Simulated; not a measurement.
All numbers below come from DFT PBE, scalar-relativistic, plane waves, PAW. Cutoff 420 eV, Γ-centred meshes of about 0.25 Å⁻¹ or finer for metals and 0.3 Å⁻¹ for insulators (2π included), Gaussian smearing. No spin polarisation.

All energies are static (0 K, no zero-point motion).

Compare these two cells of BeZn₃Se₄, each relaxed at this level.

A. Space group Pmn2_1 (No. 31), orthorhombic, a = 7.887 Å, b = 6.828 Å, c = 6.488 Å. Around Be lie 4 Se at 2.25–2.26 Å; around Zn on a site of symmetry m lie 4 Se at 2.47–2.50 Å; around Zn on a site of symmetry 1 lie 4 Se at 2.46–2.48 Å; Se on a site of symmetry m has 1 Be at 2.26 Å and 3 Zn at 2.46–2.47 Å; around Se on a site of symmetry 1 lie 1 Be at 2.26 Å and 3 Zn at 2.48–2.50 Å; 1 more site not described.

B. Space group P-43m (No. 215), cubic, a = 5.594 Å. Around Be lie 4 Se at 2.28 Å; Zn has 4 Se at 2.47 Å; Se has 1 Be at 2.28 Å and 3 Zn at 2.47 Å.

**Question.** Which is lower in energy, and by how much?

**Answer.** A is lower, by 5 meV/atom. A has Be and Zn ordered on wurtzite sites, space group Pmn2_1 (No. 31), 21.8 Å³/atom and a gap of 1.76 eV on its mesh; B has Be and Zn ordered on zinc blende sites, space group P-43m (No. 215), 21.9 Å³/atom and a gap of 1.75 eV. Both come from trial cells of a structure search.

Kohn–Sham gaps at this level usually fall short of measured ones. With atoms moved at random, A and B came back.

Time and hardware: of two of the runs behind this (PBE cell relaxation; inputs of 8 to 16 atoms), the shorter took 66 s of wall time and the longer 10 min, on one thread of Intel Xeon at 2.7 GHz. Launch command: `dft run input.yaml --threads 1 --pin off --max-ram 2560MiB --backend cpu --events-out ev --progress --plain --runs-dir out`. The hosts were shared with other jobs. The program was a development build.
